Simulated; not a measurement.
What a trial cell of Al3Ir relaxes into

The calculation used DFT PBE, scalar-relativistic, plane waves, PAW. Cutoff 420 eV, Γ-centred k mesh, Gaussian smearing, no spin polarisation in the final step.

The start puts Al3Ir on the TiAl3 (D0_22) structure type (I4/mmm, No. 139), with Ir in place of Ti, at a guessed volume.

```
Al Ir
1.0
    -1.90024    1.90024    4.24469
     1.90024   -1.90024    4.24469
     1.90024    1.90024   -4.24469
Al Ir
3 1
Direct
  0.50000 0.50000 0.00000
  0.25000 0.75000 0.50000
  0.75000 0.25000 0.50000
  0.00000 0.00000 0.00000
```

Cell and atoms relax at zero pressure; the relaxation can't lower the symmetry of the start. After a coarse first stage the cell is made exact in the group found at 0.06 Å.

Formation energies are uncorrected and refer to the elements' standard structures at the same level.

Question: Describe the relaxed structure.

Answer: It keeps I4/mmm (No. 139). The result has the TiAl3 (D0_22) structure. Conventional cell: a = 3.895 Å, c = 7.662 Å. Around Al on Wyckoff site b (1 atom of the primitive cell) lie 8 Al at 2.73 Å and 4 Ir at 2.75 Å; Al on Wyckoff site d (2 atoms of the primitive cell) has 4 Ir at 2.73 Å and 8 Al at 2.73–2.75 Å; Ir is coordinated by 12 Al at 2.73–2.75 Å.

```xyz
4
Lattice="-1.9476 1.9476 3.8312 1.9476 -1.9476 3.8312 1.9476 1.9476 -3.8312" Properties=species:S:1:pos:R:3 pbc="T T T"
Al    0.0000    0.0000    3.8312
Al    1.9476    0.0000    1.9156
Al    0.0000    1.9476    1.9156
Ir    0.0000    0.0000    0.0000
```

Question: What are its volume, energy, density and gap?

Answer: The volume per atom is 14.53 Å³, the density is 7.80 g/cm³ and the energy over the elements is -0.47 eV/atom. The gap on the 16×16×16 mesh is 0 eV (a metal).

The final run used a 16×16×16 mesh on its 4-atom cell and 0.10 eV smearing. The k mesh leaves about 4 meV/atom of noise in metals. Spin–orbit coupling is left out. A structure relaxed within its symmetry needn't be a true minimum. The steps took about 60 core-seconds in all.

Cost: 3 runs of about 1 core-minutes in all, on Intel Xeon Platinum 8488C (Sapphire Rapids) (shared hosts).